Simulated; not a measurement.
Input

```yaml
crystal:
  lattice:
    - [6.0672719915, 0.0, 0.0]
    - [-3.0336359957, 5.2544116763, 0.0]
    - [0.0, 0.0, 3.6187058367]
  atoms:
    - { symbol: Ca, position: [0.0, 1.0, 0.0] }
    - { symbol: Ca, position: [0.3333333333, 0.6666666667, 0.5] }
    - { symbol: Ca, position: [0.6666666667, 0.3333333333, 0.5] }
hamiltonian:
  xc: lda
  pseudopotentials:
    kind: paw
    paw:
      Ca: "pseudopotentials/Ca.paw"
basis:
  ecutwfc: 420
  fft_grid_basis: typed
kpoints:
  mp_grid: { grid: [8, 8, 12], shift: [0, 0, 0] }
magnetization:
  spin_polarized: false
scf:
  occupations: { method: fermi_dirac, width: 0.1 }
```

Output

```
Warning: the record states the generating functional pbe (its physics header spells it `PBE`), which answers neither for hamiltonian.xc's functional nor for the lda family's — results may be inconsistent (PPs are generated against a specific XC)
Engine: dft, x86_64-unknown-linux-gnu
Pseudopotentials: kind: paw
Pseudopotential: Ca, paw, valence charge 10, recommended cutoff 420 eV (normal) 
Functional definition: SPW92
  exchange = slater_x
  correlation = pw_c
Crystal: 3 atoms, lattice volume = 115.364 Å³
Basis set: ecut = 420 eV, 2251 PW (Γ)
Bands: 19, of which v1, the nominal top of the filled ones, is band 15 counted from 1 (14 counted from 0)
Symmetry: 24 space group operations
Space group: P6/mmm (ITA 191), of the structure as read, at distance tolerance 4.9e-5 Å
k-points: 70 of 768
Non-local potential: Ca, projectors of the file, l = 0: 3, l = 1: 2, l = 2: 2
PAW form: soft (Blöchl's): semilocal exchange-correlation on the pseudo side does not see the compensation charge
PAW frozen core: Ca, regenerated for the run's functional, and the local potential with it (the file was generated under x = pbe(κ = 0.804, μ = 0.2195149727645171), c = pbe(β = 0.06672455060314922))
PAW one-centre angular grid: Ca, 110 points (default); XC on 64 Gauss nodes
Initial density: superposition of atomic densities (neutral atoms: chi_scale 0, normalization atom), corrected by the library's trained network
Initial wavefunctions: pseudopotential atomic-orbital guess
Functional: x = slater, c = lda
SCF iter   1: F=—  HF=-5317.721752 eV  |F-HF|=—  |Δ(HF+E_count)|=         —  Δρ=3.77e-3  dr2=7.82e-3  ethr=1.77e-3  ⟨swp⟩=6.5  Hψ=6909  notcnv=0
SCF iter   2: F=—  HF=-5317.722157 eV  |F-HF|=—  |Δ(HF+E_count)|=   4.05e-4  Δρ=2.08e-3  dr2=2.36e-3  ethr=2.61e-5  ⟨swp⟩=10.2  Hψ=13548  notcnv=0
automatic band count: the SCF goes on with 23 bands, as 19 were too few: the levels above may hold too much charge
SCF iter   3: F=—  HF=-5317.722391 eV  |F-HF|=—  |Δ(HF+E_count)|=   2.34e-4  Δρ=3.25e-4  dr2=1.30e-4  ethr=7.86e-6  ⟨swp⟩=2.3  Hψ=3240  notcnv=0
SCF iter   4: F=—  HF=-5317.722427 eV  |F-HF|=—  |Δ(HF+E_count)|=   3.62e-5  Δρ=7.57e-5  dr2=1.11e-5  ethr=4.34e-7  ⟨swp⟩=1.0  Hψ=1610  notcnv=0
SCF iter   5: F=—  HF=-5317.722425 eV  |F-HF|=—  |Δ(HF+E_count)|=   1.95e-6  Δρ=1.57e-5  dr2=4.18e-7  ethr=3.70e-8  ⟨swp⟩=2.1  Hψ=2144  notcnv=0
SCF iter   6: F=-5317.722425 eV  HF=-5317.722425 eV  |F-HF|=2.59e-10  |Δ(HF+E_count)|=   1.10e-7  Δρ=4.43e-6  dr2=2.20e-8  ethr=3.33e-10  ⟨swp⟩=2.6  Hψ=3057  notcnv=0
SCF 1 converged in 6 iterations: F = -5317.722425 eV  dr2 = 2.20e-8
SCF converged after 6 iterations
Free energy (F): -5317.722425 eV
Harris-Foulkes:  -5317.722425 eV  (|F-HF|=2.59e-10)
Internal energy: -5317.563609 eV  (E = F + TS)
E sigma→0 (E₀):  -5317.643017 eV
Entropy (-TS):   -0.158816 eV (-52.939 meV/atom)
Fermi energy:    5.425716 eV
--- Per-component energies (eV) ---
  E_band       = -502.577852
  E_kinetic    = 827.989626
  E_local      = -2474.972791  (includes V_loc(G=0)·N_el)
  E_nonlocal   = 201.825631
  E_hartree    = 822.837467
  E_xc         = -402.016097
  E_vxc        = -505.238257  (∫ρ·V_xc dr)
  E_paw        = -2448.631722  (= ΣΔE_a)
  E_vpaw       = -197.856503  (= ΣTr[D̂ρ^β])
  E_aug_tail   = -0.000015  (compensation charges beyond the density's cutoff)
  E_ewald      = -1845.445206
  E_core_change = 0.849497  (= ΣΔE_core)
  E_smearing   = -0.158816  (= −TS)
  E_closure    = -0.000000  (closes the sum)
  Σ components = -5317.722425   (vs F -5317.722425, Δ=0.00e0)
```

Run time: the run behind this (3 atoms in its input) took 3 s of wall time on 2 threads of Intel Xeon 6975P-C (Granite Rapids). The host was shared, and the program was a development build.
